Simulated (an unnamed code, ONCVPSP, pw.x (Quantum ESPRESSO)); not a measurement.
# From atom to crystal: ONCV potential for radium

```json
{
  "Element": "Ra",
  "Generator": "ONCVPSP 4.0.1.1 (patched build)",
  "Type": "optimised norm-conserving Vanderbilt (ONCV)",
  "Functional": "PBE",
  "Relativity": "scalar-relativistic",
  "Frozen core": "[Xe] 4f14 5d10",
  "Valence charge": "10",
  "Reference configuration": "6s2 6p6 7s2",
  "Partial waves": "6s+7s: rc 3.15 bohr, ncon 4, nbas 7, qcut 4.2 1/bohr, 2 projectors; 6p: rc 3.05 bohr, ncon 5, nbas 9, qcut 5.5 1/bohr, 2 projectors, debl 2.1 Ha; d scattering state at 0.29 Ha: rc 3.40 bohr, ncon 5, nbas 9, qcut 3.3 1/bohr, 3 projectors, debl 2.8 Ha",
  "Local potential": "polynomial inside 2.65 bohr (lpopt 3, dvloc0 4 Ha)",
  "Core correction": "Teter function fitted to the true core (icmod 2), fcfact 0.7"
}
```

In the d channel the program set the typed energies aside and used 0.050, 2.850, 5.650 Ha.

Atomic tests: cutoffs needed: 8.8 Ha and 11 Ha (the cutoffs (Ha) at which the residual kinetic energy of the hardest occupied pseudo-wave falls to 1 and 0.1 mHa per electron); ghost test: no bound ghost flagged; no localised positive-energy state flagged; largest excitation error: -6.1 meV (all-electron minus pseudo) for 6s2 6p6 7s0, out of 4 test configurations.

Crystal test: bcc Ra in pw.x 7.5, no spin, 9³ k-points, Fermi–Dirac smearing 0.01 Ry, cutoffs 50/200 Ry. The lattice is a test structure that the element need not adopt, and mesh and smearing are coarse.

pw.x input:

```
&control
  calculation='scf', prefix='x', pseudo_dir='./', outdir='./tmp', tstress=.true., disk_io='none'
/
&system
  ibrav=0, nat=1, ntyp=1, ecutwfc=50, ecutrho=200, nbnd=12,
  occupations='smearing', smearing='fd', degauss=0.01
/
&electrons
  conv_thr=1e-09, mixing_beta=0.4, electron_maxstep=70
/
ATOMIC_SPECIES
Ra 1.0 Ra.UPF
CELL_PARAMETERS angstrom
  -2.57420247 2.57420247 2.57420247
  2.57420247 -2.57420247 2.57420247
  2.57420247 2.57420247 -2.57420247
ATOMIC_POSITIONS crystal
Ra 0.0000 0.0000 0.0000
K_POINTS automatic
9 9 9 0 0 0
```

```bash
pw.x < Ra.scf.in > Ra.scf.out
```

**Question.** How does the run end?

**Answer.** It converges; the pressure is 0.43 GPa against 0.34 GPa from all-electron LAPW.  The log shows:

```
     charge density cutoff     =     200.0000  Ry
     scf convergence threshold =      1.0E-09
     Exchange-correlation= PBE
     number of k points=    35  Fermi-Dirac smearing, width (Ry)=  0.0100
     iteration #  1     ecut=    50.00 Ry     beta= 0.40
     total energy              =     -68.90564400 Ry
     estimated scf accuracy    <       0.00149689 Ry
     iteration #  2     ecut=    50.00 Ry     beta= 0.40
     total energy              =     -68.90573196 Ry
     estimated scf accuracy    <       0.00033797 Ry
     iteration #  3     ecut=    50.00 Ry     beta= 0.40
     total energy              =     -68.90579750 Ry
     estimated scf accuracy    <       0.00003058 Ry
     iteration #  4     ecut=    50.00 Ry     beta= 0.40
     total energy              =     -68.90580022 Ry
     estimated scf accuracy    <       0.00000059 Ry
     iteration #  5     ecut=    50.00 Ry     beta= 0.40
     total energy              =     -68.90580026 Ry
     estimated scf accuracy    <       0.00000006 Ry
     iteration #  6     ecut=    50.00 Ry     beta= 0.40
     total energy              =     -68.90580028 Ry
     estimated scf accuracy    <       0.00000001 Ry
     iteration #  7     ecut=    50.00 Ry     beta= 0.40
     total energy              =     -68.90580028 Ry
     estimated scf accuracy    <          1.0E-09 Ry
     iteration #  8     ecut=    50.00 Ry     beta= 0.40
     the Fermi energy is     6.1450 ev
!    total energy              =     -68.90580028 Ry
     estimated scf accuracy    <          4.2E-12 Ry
     smearing contrib. (-TS)   =      -0.00508147 Ry
     The total energy is F=E-TS. E is the sum of the following terms:
     one-electron contribution =     -10.23420933 Ry
     hartree contribution      =       7.55958343 Ry
     xc contribution           =     -28.82034431 Ry
     ewald contribution        =     -37.40574861 Ry
     convergence has been achieved in   8 iterations
          total   stress  (Ry/bohr**3)                   (kbar)     P=        4.28
     Message from routine punch:
     Nothing written, as per user request (disk_io='none')
```

One of the runs behind this, made with ONCVPSP, needed 8.7 s of wall time on one thread of Arm Neoverse N1. The command was `oncvpsp.x < Ra.dat > Ra.out`. The machine was shared with other jobs.
